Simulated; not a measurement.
**HfGe: convergence with k mesh**

Input of the first run (k mesh 2 × 2 × 2); the others differ in this setting and in those tied to it:

Contents of input.yaml:

```yaml
crystal:
  lattice:
    - [3.59576931, 0.0, 0.0]
    - [0.0, 3.59576931, 0.0]
    - [0.0, 0.0, 3.59576931]
  atoms:
    - { symbol: Hf, position: [0.0, 0.0, 0.0] }
    - { symbol: Ge, position: [0.5, 0.5, 0.5] }
hamiltonian:
  xc: pbe
  pseudopotentials: { kind: nc_fr, accuracy: standard }
magnetization:
  noncollinear: true
  spin_orbit: true
kpoints:
  mp_grid: { grid: [2, 2, 2] }
scf:
  occupations: { method: fermi_dirac, width: 0.1 }
output:
  forces: true
  stress: true
  eigenvalues: true
```

Potentials or basis: PseudoDojo standard (PBE files).

Launch:

```console
$ dft run input.yaml --threads 2 --pin off --max-ram 5632MiB --backend cpu --events-out ev --progress --plain --runs-dir out
```

The cell was built by a generator and needn't be a form met in nature.

Hardware: 2 threads of Arm Neoverse V2 (shared host).

**Question.** The values tried are 2 × 2 × 2, 3 × 3 × 3, 4 × 4 × 4, 5 × 5 × 5, 7 × 7 × 7, 8 × 8 × 8, 10 × 10 × 10, 12 × 12 × 12, loosest first. From which on does the energy stay within 1 meV/atom of the tightest run that finished?

**Answer.** From 10 × 10 × 10 on.

```
      k mesh  energy less the tightest run, at zero smearing (meV/atom)  pressure (GPa)  SCF cycles  CPU time (s)  peak memory (GiB)
   2 × 2 × 2                                                    -310.62          -20.46           7           3.1               0.46
   3 × 3 × 3                                                     -50.95          -16.36           8           3.1               0.46
   4 × 4 × 4                                                      -3.50          -14.89           8           6.4               0.51
   5 × 5 × 5                                                      -5.47          -15.40           8           6.4               0.51
   7 × 7 × 7                                                      -6.31          -15.70           8            12               0.56
   8 × 8 × 8                                                      -6.16          -15.45           8            23               0.64
10 × 10 × 10                                                       0.63          -15.43           8            36               0.75
12 × 12 × 12                                                       0.00          -15.51           8            45               0.89
```

Against the tightest run, the pressure stays within 0.1 GPa from 8 × 8 × 8 on. Meshes of other sizes hit other points, so gaps and Fermi surfaces needn't settle smoothly. The tightest run that finished is the yardstick and may itself not be fully converged.

Caveat, for the tightest run too: so large a pressure means that the cell lies far from this level's equilibrium, or that cutoff or potentials fall short.
